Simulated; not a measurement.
# LaAs: a single-point run

Wanted: a converged single-point run for LaAs, and a check of what comes out. The structure is shown as the input types it.

Method: density functional or hybrid calculation with the settings of its input, plane waves (as first typed).

5 further runs of the same task are left out: 1 for a known fault of the program, 4 that didn't finish.

### 1 Starting point

Symmetry: Fm-3m, No. 225, cubic system. Conventional cell: a = 6.204 Å, b = 6.204 Å, c = 6.204 Å, α = 90.00°, β = 90.00°, γ = 90.00°. La (site symmetry m-3m) is surrounded by 6 As at 3.10 Å. As (site symmetry m-3m) is surrounded by 6 La at 3.10 Å.

Structure file:

```cif
data_structure
_symmetry_space_group_name_H-M 'P 1'
_symmetry_Int_Tables_number 1
_cell_length_a 4.3869
_cell_length_b 4.3869
_cell_length_c 4.3869
_cell_angle_alpha 60.000
_cell_angle_beta 60.000
_cell_angle_gamma 60.000
_cell_volume 59.70
loop_
_atom_site_label
_atom_site_type_symbol
_atom_site_fract_x
_atom_site_fract_y
_atom_site_fract_z
_atom_site_occupancy
La1 La 0.00000 0.00000 0.00000 1
As1 As 0.50000 0.50000 0.50000 1
```

### 2 Running it

File input.yaml:

```yaml
crystal:
  lattice:
    - [0.0, 3.1020290119, 3.1020290119]
    - [3.1020290119, 0.0, 3.1020290119]
    - [3.1020290119, 3.1020290119, 0.0]
  atoms:
    - { symbol: La, position: [0.0, 0.0, 0.0] }
    - { symbol: As, position: [0.5, 0.5, 0.5] }
kpoints:
  mp_grid: { grid: [6, 6, 6] }
hamiltonian:
  xc: r2scan
scf:
  occupations: { method: fermi_dirac, width: 0.02 }
  n_extra_bands: 4
  max_iter: 64
output:
  forces: true
  stress: true
  eigenvalues: true
basis:
  ecutwfc: 120
```

Run with:

```bash
> dft run input.yaml --threads 4 --pin off --max-ram 3686MiB --backend cpu --events-out ev --progress --plain --runs-dir out
```

What happens when this is run?

The run converged and reported no error, with warnings (cutoff below recommended). Its log warns: «basis.ecutwfc = 120 eV is below the records' recommended 500 eV ...»

The suspect setting: basis.ecutwfc is 120. The basis cutoff is far too low: the plane waves can't represent the orbitals near the cores. The potentials' recommended cutoff is 500 eV.

To check: delete basis.ecutwfc (the default then holds).

Of two timed runs behind this (inputs of 2 atoms), the shorter needed 1.5 s of wall time and the longer 3.1 s, on 4 threads (processor not recorded). For example: r2SCAN single point, 3.1 s. The program was a development build.
